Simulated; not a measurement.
# Rb2ReCl6, relaxed

The start is Rb2ReCl6, a structure type of another compound, with these elements put in. Where does it settle when we relax cell and atoms at 5 GPa, and what is it like there?

All numbers below are computed with an electronic-structure code (DFT, PBE, no spin polarisation, plane waves, PAW).

### 1 The structure

Symmetry: Fm-3m, No. 225, cubic system. The conventional cell has a = 10.129 Å, b = 10.129 Å, c = 10.129 Å, α = 90.00°, β = 90.00°, γ = 90.00°. Around Rb (site symmetry -43m) lie 12 Cl at 3.59 Å. Cl (site symmetry 4mm) is surrounded by 1 Re at 2.33 Å. Re (site symmetry m-3m) is surrounded by 6 Cl at 2.33 Å.

As a file:

```
CELL_PARAMETERS angstrom
0.00000 5.06446 5.06446
5.06446 0.00000 5.06446
5.06446 5.06446 0.00000
ATOMIC_POSITIONS crystal
Rb 0.25000 0.25000 0.25000
Rb 0.75000 0.75000 0.75000
Cl 0.76980 0.23020 0.23020
Cl 0.23020 0.76980 0.23020
Cl 0.23020 0.76980 0.76980
Cl 0.76980 0.23020 0.76980
Cl 0.23020 0.23020 0.76980
Cl 0.76980 0.76980 0.23020
Re 0.00000 0.00000 0.00000
```

The first density is read from a saved solution for the starting cell.

### 2 Relaxing

The input, input.yaml:

```yaml
crystal:
  lattice:
    - [0.0, 5.064457, 5.064457]
    - [5.064457, 0.0, 5.064457]
    - [5.064457, 5.064457, 0.0]
  atoms:
    - { symbol: Rb, position: [0.25, 0.25, 0.25] }
    - { symbol: Rb, position: [0.75, 0.75, 0.75] }
    - { symbol: Cl, position: [0.7698, 0.2302, 0.2302] }
    - { symbol: Cl, position: [0.2302, 0.7698, 0.2302] }
    - { symbol: Cl, position: [0.2302, 0.7698, 0.7698] }
    - { symbol: Cl, position: [0.7698, 0.2302, 0.7698] }
    - { symbol: Cl, position: [0.2302, 0.2302, 0.7698] }
    - { symbol: Cl, position: [0.7698, 0.7698, 0.2302] }
    - { symbol: Re, position: [0.0, 0.0, 0.0] }
  symmetry: { tolerance: 0.0003 }
kpoints:
  mp_grid: { grid: [6, 6, 6], shift: [0, 0, 0] }
magnetization:
  spin_polarized: false
scf:
  occupations: { method: fermi_dirac }
  lower_state_search: "off"
hamiltonian:
  pseudopotentials: { kind: paw }
  xc: pbe
basis:
  ecutwfc: 420
  fft_grid_basis: typed
relax:
  max_steps: 60
  cell: { p_target: 5.0 }
output:
  forces: true
  stress: true
  eigenvalues: true
  bader: true
  populations: true
  elf: true
  write_potential: true
  volumetric_format: npy
  dos:
    e_range: [-12, 8]
    de: 0.05
    projected: { site_lists: { Cl: [Cl], Rb: [Rb], Re: [Re] } }
  write_density: true
checkpoint:
  read: saved_state
```

Launch:

```
$ dft run input.yaml --threads 2 --pin off --max-ram 2560MiB --backend cpu --events-out ev --progress --plain --runs-dir out
```

The log of the run, cut to the lines that bear on the results:

```text
Warning: checkpoint.read: basis.xc_grid differs: saved 1, current 2 (points along each axis for each point of the dense box; where the key is left out runs that use forces, runs that use the stress, dielectric runs by a finite field, finite-displacement phonons, runs of [...]
Warning: RAYON_NUM_THREADS=2 ignored (pool sized by the plan → 2); use --threads N
[...]
Pseudopotentials: kind: paw
Pseudopotential: Rb, paw, valence charge 9, recommended cutoff 420 eV (normal), Rb.paw
Pseudopotential: Cl, paw, valence charge 7, recommended cutoff 420 eV (normal), Cl.paw
Pseudopotential: Re, paw, valence charge 15, recommended cutoff 420 eV (normal), Re.paw
Functional definition: PBE
[...]
Crystal: 9 atoms, lattice volume = 259.794 Å³
Basis set: ecut = 420 eV, 5029 PW (Γ), exchange–correlation on 96×96×96 points (8 copies of the dense FFT grid, shifted against one another)
Bands: 47, of which v1, the nominal top of the filled ones, is band 38 counted from 1 (37 counted from 0)
Symmetry: 48 space group operations
Space group: Fm-3m (ITA 225), of the structure as read, at distance tolerance 1.9e-3 Å
k-points: 16 of 216
[...]
SCF iter   1: F=—  HF=-23890.919468 eV  |F-HF|=—  |Δ(HF+E_count)|=         —  Δρ=3.27e-4  dr2=3.18e-4  ethr=6.06e-7  ⟨swp⟩=3.1  Hψ=5319  notcnv=0
[...]
relax step   1: F+E_penalty+E_count = -23890.91947744 eV  Δ(F+E_penalty+E_count) = +0.000e0 eV  max|allowed force component| = 4.900e-1 eV/Å  Δτ_max = 0.0000 Å  P = +1.556 GPa  Ω = 259.794 Å³  (6 SCF iters, dr2 threshold 1.00e-7 eV, accepted)
[...]
relax step   2: F+E_penalty+E_count = -23890.63721912 eV  Δ(F+E_penalty+E_count) = +2.823e-1 eV  max|allowed force component| = 5.205e-2 eV/Å  Δτ_max = 0.1391 Å  P = +3.006 GPa  Ω = 223.632 Å³  energy of the carried Pulay correction = +2.592e-3 eV  (8 SCF iters, dr2 threshold 9.00e-7 eV, accepted)
[...]
relax step   3: F+E_penalty+E_count = -23890.13603644 eV  Δ(F+E_penalty+E_count) = +5.012e-1 eV  max|allowed force component| = 9.337e-2 eV/Å  Δτ_max = 0.0556 Å  P = +5.912 GPa  Ω = 205.862 Å³  energy of the carried Pulay correction = +4.014e-3 eV  (7 SCF iters, dr2 threshold 9.00e-7 eV, accepted)
[...]
SCF iter   7: F=-23890.359058 eV  HF=-23890.359058 eV  |F-HF|=6.35e-8  |Δ(HF+E_count)|=   7.27e-7  Δρ=8.70e-6  dr2=1.97e-7  ethr=1.20e-9  ⟨swp⟩=14.0  Hψ=6609  notcnv=0
[...]
```

### 3 The log goes on

Output, continued, cut to the lines that bear on the results:

```text
relax step   4: F+E_penalty+E_count = -23890.35905761 eV  Δ(F+E_penalty+E_count) = -2.230e-1 eV  max|allowed force component| = 5.124e-2 eV/Å  Δτ_max = 0.0280 Å  P = +5.013 GPa  Ω = 212.350 Å³  energy of the carried Pulay correction = +3.482e-3 eV  (7 SCF iters, dr2 threshold 9.00e-7 eV, accepted)
[...]
relax step   5: F+E_penalty+E_count = -23890.34015001 eV  Δ(F+E_penalty+E_count) = +1.891e-2 eV  max|allowed force component| = 1.165e-3 eV/Å  Δτ_max = 0.0050 Å  P = +4.985 GPa  Ω = 211.720 Å³  energy of the carried Pulay correction = +3.533e-3 eV  (6 SCF iters, dr2 threshold 1.64e-7 eV, accepted)
[...]
    - { symbol: Cl, position: [0.2471479975509346, 0.2471479975509346, 0.7528520024490656] }
    - { symbol: Cl, position: [0.7528520024490654, 0.7528520024490654, 0.24714799755093486] }
    - { symbol: Re, position: [-1.2654544225510977e-18, 1.569924659555874e-18, -1.046616439703921e-19] }
--- Löwdin populations: 9 sites ---
  site symbol       q [e]
     0     Rb      8.2740
     1     Rb      8.2740
     2     Cl      7.3265
     3     Cl      7.3265
     4     Cl      7.3265
     5     Cl      7.3265
     6     Cl      7.3265
     7     Cl      7.3265
     8     Re     14.1223
  spilling = 0.004943 (of n_electrons = 75.000000)
--- Bader charges: 9 sites ---
  site symbol  charge [e]  shift [e]
     0     Rb      0.8452     0.0000
     1     Rb      0.8452     0.0000
     2     Cl     -0.5499     0.0010
     3     Cl     -0.5499     0.0010
     4     Cl     -0.5499     0.0010
     5     Cl     -0.5499     0.0010
     6     Cl     -0.5499     0.0010
     7     Cl     -0.5499     0.0010
     8     Re      1.6092     0.0060
  estimated error of the sums over rays = 4.9e-4 e
```

Wall time 1.7 min (2 threads of an x86-64 CPU, shared host); peak memory 0.69 GiB.

Step by step:

```tsv
step	energy from step 1 (eV/cell)	largest force component (eV/Å)	pressure (GPa)	volume (Å³)
1	0.0000	0.4900	1.56	259.79
2	0.2823	0.0520	3.01	223.63
3	0.7834	0.0934	5.91	205.86
4	0.5604	0.0512	5.01	212.35
5	0.5793	0.0012	4.99	211.72
6	0.5822	0.0008	4.98	211.72
```

Step 1 is the start. Step 6 repeats the geometry before on a plane-wave basis chosen anew for that cell, so the energy can jump there without any move; the table keeps such jumps.

| input's cell | before | after | change |
| --- | --- | --- | --- |
| a (Å) | 7.162 | 6.690 | -6.6 % |
| b (Å) | 7.162 | 6.690 | -6.6 % |
| c (Å) | 7.162 | 6.690 | -6.6 % |
| volume (Å³/atom) | 28.87 | 23.52 | -18.5 % |

The largest move, 0.16 Å, apart from the change of the cell, is shared by several atoms, Cl5 among them.

With a target pressure of 5 GPa the walk minimises the enthalpy, not the energy.

### 4 Density of states

States per cell by energy window, from dos.tsv and pdos.tsv (tetrahedra; eV from the Fermi level):

```tsv
from	to	total	Cl p	Re d
-7.0	-6.0	1.93	1.47	0.11
-6.0	-5.0	6.38	4.39	1.60
-5.0	-4.0	9.68	8.02	1.24
-4.0	-3.0	7.20	6.86	0.09
-3.0	-2.0	10.78	10.58	0.09
-2.0	-1.0	0.00	0.00	0.00
-1.0	0.0	2.63	0.68	1.83
0.0	1.0	3.37	1.05	2.25
1.0	2.0	0.00	0.00	0.00
2.0	3.0	1.46	0.49	0.77
3.0	4.0	2.54	0.99	1.31
4.0	5.0	0.18	0.01	0.00
```

### 5 How the electrons are shared

By element, from the tables in the log (a charge is positive for electrons lost): Löwdin charges also hold the electrons that the projection spills.

```tsv
element	atoms	Bader charge (e)	Bader volume (Å³)	Löwdin charge (e)
Rb	2	+0.85	23.8	+0.73
Cl	6	-0.55	25.1	-0.33
Re	1	+1.61	13.4	+0.88
```

Löwdin charges rest on a small set of atomic orbitals that misses 0.5 % of the electrons, so they need not add up to the cell's charge and can differ from Bader's even in sign.

### 6 Fields in real space

Maps in the plane spanned by b and c at height 0.750 along a (axes of the input's cell), one cell: b runs left to right (20 points from zero), c bottom to top (20 points), 60° apart. Near the nuclei they are pseudo-fields.

Valence density. Ten steps from '0' (0.00 e/Å³) to '9' (2.03 e/Å³), finer at the low end (step k begins (100^(k/10) - 1)/99 of the way up):
```
45666543223455543223
45788754223578875322
36899986323589998532
35898898533589999853
34799099743479989974
33589999853358999985
32357999753235899985
32235677653223578875
32223455543222345554
33333333333333333333
34555432223455543222
35787653223567875322
46899975323579998643
45899997533579999854
45798099643469908975
55689899753357998986
55568999853235899986
55556788753223578876
55555556543222345655
45555444333333333344
```

ELF. Ten even steps from '0' (0.01) to '9' (0.89):
```
13666310000267620000
26899862001699996100
37998997301799999710
17995599710699349960
05996269950299304992
01899779981069933996
10389999983017999997
10027999972001699996
00000377730000026762
01320002200023100110
15887300000378851000
37999971002799997300
27999997102799999720
16997799700799769961
13895279930399725983
11698579970079965896
21269999982028999996
22226899983003899986
11211367751000157763
11221112310011001321
```

Atoms within 0.2 Å of the plane, in fractions of b and c: Rb at (0.75, 0.75), Cl at (0.25, 0.25), Cl at (0.25, 0.75), Cl at (0.75, 0.25).

Scans along the contacts give these minima of the density:

```tsv
contact	length (Å)	minimum at (fraction)	density (e/Å³)	ELF
Rb1–Cl3	3.345	0.50	0.069	0.04
```

```
fraction  Rb1–Cl3
     0.2     1.77
     0.3    0.597
     0.4    0.137
     0.5    0.069
     0.6    0.157
     0.7    0.537
     0.8     1.55
```

(Smooth valence density in e/Å³ at fractions of each contact.)

### 7 Results

```
                                                 quantity                                                                      value
                                                    moves                                                                          4
                                             largest move                                                                0.16 Å (Cl)
                     space group (0.01 Å), before / after                                                              Fm-3m / Fm-3m
                                                     cell  a = 6.690 Å, b = 6.690 Å, c = 6.690 Å, α = 60.00°, β = 60.00°, γ = 60.00°
                                                   volume                                                    23.52 Å³/atom (-18.5 %)
                                      pressure at the end                                                                   4.98 GPa
                                                character                                                                      metal
density of states, mean within 0.25 eV of the Fermi level                                                        9.7 per eV per cell
                                            Bader charges                                             Rb +0.85, Cl -0.55, Re +1.61 e
```

In words: The volume shrank by 18.5 %, and the largest move of an atom is 0.16 Å apart from the change of the cell. The run held to 48 symmetry operations, so a lower structure without them is not ruled out. It is a metal; within 0.25 eV of the Fermi level the density of states averages 9.7 per eV per cell, mostly Re d (68 %) and Cl p (29 %). By Bader's partition Re gives up most (+1.61 e) and Cl takes most (-0.55 e).

Limits of this run: an odd count of electrons without spin polarisation forces a partly filled band.
